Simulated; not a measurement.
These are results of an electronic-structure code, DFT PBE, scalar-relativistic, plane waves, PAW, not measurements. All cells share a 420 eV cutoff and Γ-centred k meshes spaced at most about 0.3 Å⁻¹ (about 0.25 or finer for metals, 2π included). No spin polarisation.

Each guess is relaxed in cell and atoms at zero pressure, on a coarse mesh first where it starts far from rest and then on a converged one. The steps can't lower the symmetry of the start, but it can rise. Energies are static (0 K, no zero-point motion).

Two unrelaxed guesses for LiY₃:

A.

```yaml
crystal:
  lattice:
    - [-2.93855, 2.93855, 2.93855]
    - [2.93855, -2.93855, 2.93855]
    - [2.93855, 2.93855, -2.93855]
  atoms:
    - { symbol: Li, position: [0.00000, 0.00000, 0.00000] }
    - { symbol: Y, position: [0.00000, 0.50000, 0.50000] }
    - { symbol: Y, position: [0.50000, 0.00000, 0.50000] }
    - { symbol: Y, position: [0.50000, 0.50000, 0.00000] }
```

B.

```yaml
crystal:
  lattice:
    - [3.05359, 1.76299, 5.77893]
    - [-3.05359, 1.76299, 5.77893]
    - [0.00000, -3.52598, 5.77893]
  atoms:
    - { symbol: Li, position: [0.83323, 0.83323, 0.83323] }
    - { symbol: Li, position: [0.16677, 0.16677, 0.16677] }
    - { symbol: Y, position: [0.76869, 0.06912, 0.41867] }
    - { symbol: Y, position: [0.93088, 0.58133, 0.23131] }
    - { symbol: Y, position: [0.58133, 0.23131, 0.93088] }
    - { symbol: Y, position: [0.23131, 0.93088, 0.58133] }
    - { symbol: Y, position: [0.41867, 0.76869, 0.06912] }
    - { symbol: Y, position: [0.06912, 0.41867, 0.76869] }
```

Question: Do they relax into the same structure? If not, which is lower?

Answer: No. B ends lower, by 0.37 eV/atom. A: Im-3m at 25.4 Å³/atom → Im-3m at 30.5 Å³/atom; B: R-3 at 23.3 Å³/atom → R-3 at 32.5 Å³/atom. Counting all near atoms (those within 1.25 times the shortest distance at each site), the end of A has Li 6, Y 6 and the end of B has Li 9, Y 11. End of A. Conventional cell: a = 6.248 Å. Around Li lie 6 Y at 3.12 Å; Y is surrounded by 2 Li at 3.12 Å and 4 Y at 3.12 Å. End of B. Conventional cell: a = 6.123 Å, c = 24.006 Å. Around Li lie 6 Y at 3.31 Å and 3 Li at 3.54 Å; Y has 2 Li at 3.31 Å and 9 Y at 3.46–3.54 Å.

Ends held by symmetry can be saddle points. Neither end is the lowest form computed: that has Li and Y ordered on fcc sites, space group P4/mmm (No. 123) and lies 173 meV/atom below the better end. Even the lowest of the cells shown lies +0.23 eV/atom against the elements. Some structure types and database cells were kept out of the candidates from the start, so a known form may be missing.
